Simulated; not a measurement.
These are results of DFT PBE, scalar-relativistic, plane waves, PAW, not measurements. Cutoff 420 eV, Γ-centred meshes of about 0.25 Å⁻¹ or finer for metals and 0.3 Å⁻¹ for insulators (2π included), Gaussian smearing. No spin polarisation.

Relaxed structures of La₅N₂, with energies over the first row. Coordination counts La atoms around N (those within 1.25 times the shortest such distance or 1.15 times the sum of covalent radii; a plus sign parts nearer from farther groups).

| # | form | sites | V (Å³/atom) | coordination | ΔE (meV/atom) |
| --- | --- | --- | --- | --- | --- |
| 1 | P-3m1 | La 1a, 2d, 2d; N 2d | 27.4 | N 3+3 | 0 |
| 2 | I4/mmm | La 4e, 4e, 2a; N 4e | 26.6 | N 6 | 14 |
| 3 | R-3m | La 6c, 6c, 3a; N 6c | 27.9 | N 6 | 25 |
| 4 | C2/m | La 4i, 4i, 2a; N 4i | 27.2 | N 6 | 28 |

A further structure, relaxed alike:

Space group I4/m (No. 87). a = 8.953 Å, b = 8.953 Å, c = 6.035 Å, α = 90.00°, β = 90.00°, γ = 90.00°
| atom | site | symmetry | x | y | z |
| --- | --- | --- | --- | --- | --- |
| La | 8h | m.. | 0.1864 | 0.4331 | 0.0000 |
| La | 2a | 4/m.. | 0.0000 | 0.0000 | 0.0000 |
| N | 4d | -4.. | 0.0000 | 0.5000 | 0.2500 |

Question: Place it among the others.

Answer: It is the highest, 159 meV/atom above row 1, with space group I4/m (No. 87) and 34.6 Å³/atom. Counting La atoms around N, this cell has N 4 and row 1 has N 3+3. La on a site of symmetry m has 2 N at 2.33 Å, 1 La at 3.55 Å and 9 La at 3.92–4.22 Å; La on a site of symmetry 4/m has 12 La at 4.17–4.22 Å and 8 N at 4.72 Å; around N lie 4 La at 2.33 Å, 2 N at 3.02 Å and 8 La at 4.72–4.86 Å.

For metals, differences of a few meV/atom aren't resolved. In P-3m1, I4/mmm, R-3m, C2/m, I4/m an odd number of electrons in the primitive cell allows no gap without spin; a larger cell or a magnetic state could open one. A magnetic state wasn't ruled out in cells without spin, among them P-3m1, I4/mmm, R-3m, C2/m, I4/m. With atoms moved at random, row 1 came back. Row 2, row 3, row 4 and the further cell had no clear such test and can be saddle points.

Wall time of the runs, where recorded: PBE cell relaxation (5 runs, 7 atoms), 2.6 to 8.6 min each on 1 to 4 threads; PBE phonon run, 12 min on 3 threads. They ran on Intel Xeon Platinum 8259CL (Skylake/Cascade Lake). Launch command of the longest: `dft run input.yaml --threads 3 --pin off --max-ram 7680MiB --backend cpu --events-out ev --progress --plain --runs-dir out`. The times give a sense of scale, and aren't a controlled comparison. The hosts were shared with other jobs. The program was a development build.
